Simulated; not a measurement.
MgSe (zincblende): a band-structure calculation in a plane-wave code (PBE). Cell and atoms come from a relaxation with r2SCAN.

Input file:
```yaml
crystal:
  lattice:
    - [0.0, 2.9735414867, 2.9735414867]
    - [2.9735414867, 0.0, 2.9735414867]
    - [2.9735414867, 2.9735414867, 0.0]
  atoms:
    - { symbol: Mg, position: [0.0, 0.0, 0.0] }
    - { symbol: Se, position: [0.25, 0.25, 0.25] }
kpoints:
  mp_grid: { grid: [8, 8, 8] }
  band_path:
    path:
      - [[0.0, 0.0, 0.0], [-0.5, -0.5, -3.941211423491e-34], [-0.375, -0.375, 0.25]]
      - [[-0.375, -1.410621214761e-17, 0.375], [0.0, 0.0, 0.0], [-9.404141431738e-18, -9.404141431738e-18, 0.5], [-0.5, -0.25, 0.25], [-0.5, -0.5, -3.941211423491e-34]]
    npoints: 10
hamiltonian:
  xc: pbe
scf:
  occupations: { method: fermi_dirac, width: 0.02 }
  n_extra_bands: 4
output:
  forces: true
  stress: true
  eigenvalues: true
```

Run as `dft run input.yaml --threads 2 --pin off --max-ram 2211MiB --backend cpu --events-out ev --progress --plain --runs-dir out`. It took 2 s on 2 threads of Intel(R) Xeon(R) Platinum 8375C CPU @ 2.90GHz (Ice Lake), with other jobs on the host, load about 0.6 per core; peak host memory 0.38 GiB.

Output, abridged:
```
scf.n_extra_bands = 4 over 13 filled bands (N_el = 26.0): the run solves 17 bands
Functional definition: PBE
Crystal: 2 atoms, lattice volume = 52.584 Å³
Basis set: ecut = 420 eV, 965 PW (Γ)
Symmetry: 24 space group operations
Space group: F-43m (ITA 216)
k-points: 29 of 512 (time reversal used)
SCF iter   1: HF=-7395.388133 eV  Δρ=5.73e-4  dr2=1.74e-4
preconditioner: auto → none  [insulator: Δε(μ)=2.640 eV  σ=0.020 eV  ℏωp=14.5 eV]
SCF iter   2: HF=-7395.387952 eV  Δρ=3.22e-4  dr2=6.77e-5
SCF iter   3: HF=-7395.387910 eV  Δρ=1.44e-4  dr2=4.85e-6
SCF iter   4: HF=-7395.387910 eV  Δρ=6.18e-5  dr2=1.06e-6
SCF iter   5: HF=-7395.387911 eV  Δρ=2.55e-5  dr2=1.77e-7
SCF iter   6: HF=-7395.387911 eV  Δρ=6.10e-6  dr2=1.18e-8
SCF 1 converged in 6 iterations: F = -7395.387911 eV  dr2 = 1.18e-8
NSCF: frozen V_eff on 62 k-points
Free energy (F): -7395.387911 eV
Fermi energy:    5.501045 eV
--- Stress (GPa, compression-positive) ---
        1.142499       0.000000       0.000000
        0.000000       1.142499       0.000000
        0.000000       0.000000       1.142499
  P = ⅓ Tr σ = 1.1425 GPa (11.425 kbar)
```

Levels along the path, in eV from the valence top (v1 is the last filled band, c1 the first empty one):
```tsv
point	distance (1/Å)	v1	c1
Γ	0.00	0.00	2.65
·	0.53	-0.61	4.61
X	1.06	-1.10	3.45
·	1.24	-1.04	3.76
U	1.43	-0.87	4.32
K	1.43	-0.87	4.32
·	1.88	-0.29	5.51
·	2.44	0.00	2.87
Γ	2.55	0.00	2.65
·	2.92	-0.14	3.95
·	3.37	-0.36	4.24
L	3.47	-0.36	4.23
·	3.76	-0.58	5.19
·	4.14	-1.32	5.22
W	4.21	-1.39	5.21
·	4.42	-1.30	4.40
·	4.69	-1.11	3.48
X	4.74	-1.10	3.45
```

With PBE the gap is 2.65 eV and direct, at Γ. At this geometry PBE finds +1.14 GPa, compression counted positive: its own equilibrium volume is larger.

Values at 0 K without nuclear motion; spin polarisation is off, and the phase may be a hypothetical one.

Spin-orbit coupling is left out.
